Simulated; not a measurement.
# Computed properties of CuO

```
CELL_PARAMETERS angstrom
3.14794 0.00000 0.00000
-1.57397 2.72620 0.00000
0.00000 0.00000 5.38604
ATOMIC_POSITIONS crystal
Cu 0.33333 0.66667 0.00882
Cu 0.66667 0.33333 0.50882
O 0.33333 0.66667 0.36718
O 0.66667 0.33333 0.86718
```

Atom numbers follow the list: Cu1, Cu2, O3, O4.

The cell was built from the wurtzite type and relaxed in the same program, and has space group P6_3mc; it needn't be a known or the stable phase.

Levels of theory: DFT, PBE, all-electron LAPW, scalar-relativistic; DFT, PBE, PAW with the program's default frozen-core files, scalar-relativistic.

For LAPW: a Γ-centred 13×13×7 k mesh, Fermi–Dirac smearing of 0.05 eV, basis error target 1 meV/atom, no spin polarisation. PAW takes a cutoff of 420 eV at this cell. The runs share mesh, smearing and spin set-up. Values come from LAPW unless marked.

```json
{
  "Löwdin charges (with 0.30 e of the cell spilling out of the atomic basis, so their sizes and signs hang on that basis)": "Cu1 1.11, O3 -0.96 e",
  "Pressure at this cell": "0.03 GPa",
  "Volume per atom": "11.56 Å³"
}
```

Task: Predict this quantity. Bader charges (from the PAW run).

Result: Cu1 +1.02, O3 -1.02 e.

Task: Predict this quantity. Band gap.

Result: none: bands cross the Fermi level, a metal.

Task: Give the computed value. Density of states at the Fermi level (0.2 eV bin).

Result: 4.97 states/eV per cell.

Timing: of two timed runs behind this (inputs of 4 atoms), the shorter took 61 s of wall time and the longer 2.3 min, on one thread of AMD EPYC 7R43 (Zen 3). Launch command: `dft run input.yaml --threads 1 --pin off --max-ram 4096MiB --backend cpu --events-out ev --progress --plain --runs-dir out`. The hosts were shared, and the program was a development build.
